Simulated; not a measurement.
An input:

```yaml
crystal:
  lattice:
    - [0.0, 5.078480339, 5.078480339]
    - [5.078480339, 0.0, 5.078480339]
    - [5.078480339, 5.078480339, 0.0]
  atoms:
    - { symbol: K, position: [0.125, 0.125, 0.125] }
    - { symbol: K, position: [0.875, 0.875, 0.875] }
hamiltonian:
  xc: blyp
  pseudopotentials:
    kind: paw
    paw:
      K: "pseudopotentials/K.paw"
basis:
  ecutwfc: 420
  fft_grid_basis: typed
kpoints:
  mp_grid: { grid: [9, 9, 9], shift: [0, 0, 0] }
magnetization:
  spin_polarized: false
scf:
  occupations: { method: fermi_dirac, width: 0.1 }
```

Output

```
Engine: dft, aarch64-unknown-linux-gnu
Pseudopotentials: kind: paw
Pseudopotential: K, paw, valence charge 9, recommended cutoff 420 eV (normal) 
Functional definition: BLYP
  parameter beta = 0.0042
  parameter a = 0.04918
  parameter b = 0.132
  parameter c = 0.2533
  parameter d = 0.349
  exchange = b88_x(beta = beta)
  correlation = lyp_c(a = a, b = b, c = c, d = d)
Crystal: 2 atoms, lattice volume = 261.958 Å³
Basis set: ecut = 420 eV, 5065 PW (Γ), exchange–correlation on 100×100×100 points (8 copies of the dense FFT grid, shifted against one another)
Bands: 13, of which v1, the nominal top of the filled ones, is band 9 counted from 1 (8 counted from 0)
Symmetry: 48 space group operations
Space group: Fd-3m (ITA 227), of the structure as read, at distance tolerance 6.4e-5 Å
k-points: 35 of 729
Non-local potential: K, projectors of the file, l = 0: 3, l = 1: 2, l = 2: 2
PAW form: soft (Blöchl's): semilocal exchange-correlation on the pseudo side does not see the compensation charge
PAW frozen core: K, regenerated for the run's functional, and the local potential with it (the file was generated under x = pbe(κ = 0.804, μ = 0.2195149727645171), c = pbe(β = 0.06672455060314922))
PAW one-centre angular grid: K, 110 points (default); XC on 64 Gauss nodes
Initial density: superposition of atomic densities (neutral atoms: chi_scale 0, normalization atom), corrected by the library's trained network
Initial wavefunctions: pseudopotential atomic-orbital guess
Functional: x = b88, c = lyp
SCF iter   1: F=—  HF=-3086.648814 eV  |F-HF|=—  |Δ(HF+E_count)|=         —  Δρ=1.88e-3  dr2=5.17e-3  ethr=1.77e-3  ⟨swp⟩=5.9  Hψ=2939  notcnv=0
SCF iter   2: F=—  HF=-3086.650892 eV  |F-HF|=—  |Δ(HF+E_count)|=   2.08e-3  Δρ=1.08e-3  dr2=2.52e-3  ethr=2.87e-5  ⟨swp⟩=2.0  Hψ=780  notcnv=0
SCF iter   3: F=—  HF=-3086.652837 eV  |F-HF|=—  |Δ(HF+E_count)|=   1.95e-3  Δρ=1.26e-4  dr2=4.09e-5  ethr=1.40e-5  ⟨swp⟩=2.0  Hψ=534  notcnv=0
SCF iter   4: F=—  HF=-3086.652862 eV  |F-HF|=—  |Δ(HF+E_count)|=   2.52e-5  Δρ=3.58e-5  dr2=3.60e-6  ethr=2.27e-7  ⟨swp⟩=3.0  Hψ=836  notcnv=0
SCF iter   5: F=—  HF=-3086.652866 eV  |F-HF|=—  |Δ(HF+E_count)|=   3.23e-6  Δρ=5.69e-6  dr2=1.57e-7  ethr=2.00e-8  ⟨swp⟩=2.0  Hψ=796  notcnv=0
SCF iter   6: F=-3086.652867 eV  HF=-3086.652867 eV  |F-HF|=2.29e-8  |Δ(HF+E_count)|=   1.56e-6  Δρ=9.80e-7  dr2=6.40e-9  ethr=5.56e-10  ⟨swp⟩=3.1  Hψ=960  notcnv=0
SCF 1 converged in 6 iterations: F = -3086.652867 eV  dr2 = 6.40e-9
SCF converged after 6 iterations
Free energy (F): -3086.652867 eV
Harris-Foulkes:  -3086.652867 eV  (|F-HF|=2.29e-8)
Internal energy: -3086.609466 eV  (E = F + TS)
E sigma→0 (E₀):  -3086.631166 eV
Entropy (-TS):   -0.043401 eV (-21.701 meV/atom)
Fermi energy:    0.383626 eV
--- Per-component energies (eV) ---
  E_band       = -317.644665
  E_kinetic    = 502.979326
  E_local      = -1844.008352  (includes V_loc(G=0)·N_el)
  E_nonlocal   = 27.753656
  E_hartree    = 687.432451
  E_xc         = -263.771432
  E_vxc        = -320.443203  (∫ρ·V_xc dr)
  E_paw        = -1578.440485  (= ΣΔE_a)
  E_vpaw       = -58.791574  (= ΣTr[D̂ρ^β])
  E_aug_tail   = -0.000006  (compensation charges beyond the density's cutoff)
  E_ewald      = -618.591206
  E_core_change = 0.036582  (= ΣΔE_core)
  E_smearing   = -0.043401  (= −TS)
  E_closure    = 0.000000  (closes the sum)
  Σ components = -3086.652867   (vs F -3086.652867, Δ=0.00e0)
```

The run behind this (2 atoms in its input) took 2.6 s of wall time on 2 threads (processor not recorded). The program was a development build.
